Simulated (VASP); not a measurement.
# PbSe, relaxation of the cell: which settings are enough?

PbSe, Fm-3m (no. 225), 2 atoms in the cell. R2SCAN; PAW potentials Pb_d, Se (PBE set). VASP 6.6.1. The cell is changed on purpose: volume scaled by 1.06.

Wanted: cell volume within 0.2 %; lattice lengths within 0.1 %; shortest distances from each atom, periodic images included within 0.005 Å.

What the run is for: cell.

Caution: several EDIFFG values stop at the same step here, so the series hardly tests them.

The series start from Plane-wave cutoff (eV): 360; k-point mesh: 5 × 5 × 5; Relaxation passes: 2; Ionic threshold (EDIFFG): -0.005; Precision mode (PREC): Accurate; Relaxation algorithm: IBRION=2 POTIM=0.5; Electronic threshold (eV): 1e-6. Each series keeps the choices made before it, and each single choice may use up half of a tolerance. Times cover all steps of a run.

## Plane-wave cutoff (eV)

| Plane-wave cutoff (eV) | Cell volume (Å³) | Lattice lengths, largest deviation against the largest value | Shortest distances from each atom, periodic images included, largest deviation (Å) |
|---|---|---|---|
| 240 | 58.26 | 0.35 % | 0.0109 |
| 280 | 58.73 | 0.084 % | 0.0026 |
| 310 | 58.43 | 0.26 % | 0.0080 |
| 360 | 58.58 | 0.17 % | 0.0053 |
| 420 | 58.87 | 0.0071 % | 0.0002 |
| 500 | 58.84 | 0.023 % | 0.0007 |
| 620 (reference) | 58.88 | 0 % | 0.0000 |

Chosen: 420, the loosest value from which every tighter one stays within half of the tolerance.

## k-point mesh

| k-point mesh | Cell volume (Å³) | Lattice lengths, largest deviation against the largest value | Shortest distances from each atom, periodic images included, largest deviation (Å) |
|---|---|---|---|
| 3 × 3 × 3 | 58.16 | 0.45 % | 0.0140 |
| 4 × 4 × 4 | 59.02 | 0.03 % | 0.0009 |
| 5 × 5 × 5 | 58.87 | 0.052 % | 0.0016 |
| 6 × 6 × 6 | 58.94 | 0.012 % | 0.0004 |
| 8 × 8 × 8 (reference) | 58.96 | 0 % | 0.0000 |

Chosen: 6 × 6 × 6.

## Relaxation passes

| Relaxation passes | Cell volume (Å³) | Lattice lengths, largest deviation against the largest value | Shortest distances from each atom, periodic images included, largest deviation (Å) | Time (s) |
|---|---|---|---|---|
| 1 | 58.94 | 0 % | 0.0000 | 150 |
| 2 | 58.94 | 0 % | 0.0000 | 176 |
| 3 (reference) | 58.94 | 0 % | 0.0000 | 245 |

Chosen: 1.

## Ionic threshold (EDIFFG)

| Ionic threshold (EDIFFG) | Cell volume (Å³) | Lattice lengths, largest deviation against the largest value | Shortest distances from each atom, periodic images included, largest deviation (Å) |
|---|---|---|---|
| -0.05 | 58.94 | 0 % | 0.0000 |
| -0.02 | 58.94 | 0 % | 0.0000 |
| -0.01 | 58.94 | 0 % | 0.0000 |
| -0.005 | 58.94 | 0 % | 0.0000 |
| -0.002 (reference) | 58.94 | 0 % | 0.0000 |

Chosen: -0.05.

The chosen run and the next tighter one took the same steps, so the threshold itself isn't tested here.

## Precision mode (PREC)

| Precision mode (PREC) | Cell volume (Å³) | Lattice lengths, largest deviation against the largest value | Shortest distances from each atom, periodic images included, largest deviation (Å) | Time (s) |
|---|---|---|---|---|
| Normal | 58.94 | 0.00023 % | 0.0000 | 69 |
| Accurate (reference) | 58.94 | 0 % | 0.0000 | 141 |

Chosen: Normal.

## Relaxation algorithm

| Relaxation algorithm | Cell volume (Å³) | Lattice lengths, largest deviation against the largest value | Shortest distances from each atom, periodic images included, largest deviation (Å) | Time (s) |
|---|---|---|---|---|
| IBRION=2 POTIM=0.5 | 58.94 | 0 % | 0.0000 | 69 |
| IBRION=2 POTIM=0.2 | 58.98 | 0.023 % | 0.0007 | 71 |
| IBRION=1 POTIM=0.5 | 58.96 | 0.013 % | 0.0004 | 76 |
| IBRION=1 POTIM=0.2 | 58.92 | 0.011 % | 0.0003 | 74 |

Chosen: IBRION=2 POTIM=0.5; no other choice that stays within half of the tolerance saves 30 % of the time.

## Electronic threshold (eV)

| Electronic threshold (eV) | Cell volume (Å³) | Lattice lengths, largest deviation against the largest value | Shortest distances from each atom, periodic images included, largest deviation (Å) | Time (s) |
|---|---|---|---|---|
| 0.0001 | 58.59 | 0.2 % | 0.0062 | 50 |
| 1e-5 | 58.94 | 0.0018 % | 0.0001 | 65 |
| 1e-6 | 58.94 | 0.00046 % | 0.0000 | 69 |
| 1e-7 (reference) | 58.94 | 0 % | 0.0000 | 88 |

Chosen: 1e-5.

## All choices together

| Input | Cell volume (Å³) | Lattice lengths, largest deviation against the largest value | Shortest distances from each atom, periodic images included, largest deviation (Å) |
|---|---|---|---|
| the program's defaults (naive) | 57.94 | 0.59 % | 0.0182 |
| chosen settings | 58.94 | 0.025 % | 0.0008 |
| reference settings throughout | 58.98 | 0 % | 0.0000 |

The tolerance is met.

Values of the reference run: Lattice lengths: 4.369, 4.369, 4.369 Å; Shortest distances from each atom, periodic images included: 3.09, 3.09, 3.09, 3.09, 3.09, 3.09, 3.09, 3.09 Å.

## The input

INCAR.step1:
```
METAGGA = R2SCAN
ISMEAR = 0
SIGMA = 0.03
LWAVE = F
LCHARG = F
NSW = 80
PREC = Normal
LASPH = T
LREAL = F
ALGO = Normal
EDIFF = 1E-5
NELM = 120
GGA_COMPAT = F
IBRION = 2
ISIF = 3
EDIFFG = -0.05
NELMIN = 4
ENCUT = 420
EFERMI = MIDGAP
LMIXTAU = T
POTIM = 0.5
```

INCAR.step2, as INCAR.step1 but for:
```
- NSW = 80
- IBRION = 2
- ISIF = 3
- EDIFFG = -0.05
- NELMIN = 4
- POTIM = 0.5
+ ISIF = 2
```

KPOINTS:
```
Automatic mesh
0
Gamma
  6 6 6
  0 0 0
```

POSCAR.step1:
```
PbSe
1.0
    0.0000000000      3.1206779849      3.1206779849
    3.1206779849      0.0000000000      3.1206779849
    3.1206779849      3.1206779849      0.0000000000
Pb Se
1 1
Direct
    0.0000000000      0.0000000000      0.0000000000
    0.5000000000      0.5000000000      0.5000000000
```

Commands (each step's output is kept before the next begins):
```
cat potpaw_PBE.64/Pb_d/POTCAR potpaw_PBE.64/Se/POTCAR > POTCAR
cp INCAR.step1 INCAR
cp POSCAR.step1 POSCAR
mpirun -np 1 vasp_std > vasp.out
cp CONTCAR POSCAR
cp INCAR.step2 INCAR
mpirun -np 1 vasp_std > vasp.out
```

The chosen input took VASP 6.6.1 65 s on 1 core (Intel Xeon Platinum 8488C (Sapphire Rapids)), a shared host.
